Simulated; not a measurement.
The calculation used DFT PBE, scalar-relativistic, plane waves, PAW. All cells share a 420 eV cutoff and Γ-centred k meshes spaced at most about 0.3 Å⁻¹ (about 0.25 or finer for metals, 2π included). Collinear spin in cells that started with moments and kept them past the coarse steps, no spin elsewhere.

All energies are static (0 K, no zero-point motion).

Two relaxed structures of Al3CrN4:

A. (site moments Cr 2.3 μB)

Space group P4/mmm (No. 123). a = 2.902 Å, b = 2.902 Å, c = 8.196 Å, α = 90.00°, β = 90.00°, γ = 90.00°
| atom | site | symmetry | x | y | z |
| --- | --- | --- | --- | --- | --- |
| Al | 1a | 4/mmm | 0.0000 | 0.0000 | 0.0000 |
| Al | 2h | 4mm | 0.5000 | 0.5000 | 0.2490 |
| Cr | 1b | 4/mmm | 0.0000 | 0.0000 | 0.5000 |
| N | 2g | 4mm | 0.0000 | 0.0000 | 0.2463 |
| N | 1d | 4/mmm | 0.5000 | 0.5000 | 0.5000 |
| N | 1c | 4/mmm | 0.5000 | 0.5000 | 0.0000 |

B. (site moments Cr 2.3 μB)

Space group Pm-3m (No. 221). a = 4.105 Å, b = 4.105 Å, c = 4.105 Å, α = 90.00°, β = 90.00°, γ = 90.00°
```csv
atom,site,symmetry,x,y,z
Al,3d,4/mm.m,0.0000,0.0000,0.5000
Cr,1b,m-3m,0.5000,0.5000,0.5000
N,3c,4/mm.m,0.5000,0.5000,0.0000
N,1a,m-3m,0.0000,0.0000,0.0000
```

Problem. Which arrangement of the elements on these sites is preferred, and by what margin?

Solution. A is lower, by 6 meV/atom. The two share one framework of sites and differ in which element sits where. A has Al and Cr ordered on rock salt sites, space group P4/mmm (No. 123), 8.6 Å³/atom and no gap on its mesh; B has Al and Cr ordered on rock salt sites, space group Pm-3m (No. 221), 8.6 Å³/atom and a gap of 0.17 eV. Counting N atoms around Al and Cr (those within 1.25 times the shortest such distance or 1.15 times the sum of covalent radii, 1.27 where that leaves under three), A and B both have Al 6, Cr 6. Both come from invented guesses.

For metals, differences of a few meV/atom aren't resolved. Kohn–Sham gaps at this level usually fall short of measured ones. The magnetic state reached may not be the lowest. Cells relaxed within their symmetry can be saddle points.

Cost: of two of the runs behind this (PBE cell relaxation; inputs of 8 atoms), the shorter took 51 s of wall time and the longer 3 min, on one thread of Intel Xeon Platinum 8259CL (Skylake/Cascade Lake). Launch command: `dft run input.yaml --threads 1 --pin off --max-ram 2560MiB --backend cpu --events-out ev --progress --plain --runs-dir out`. The hosts were shared, and the program was a development build.
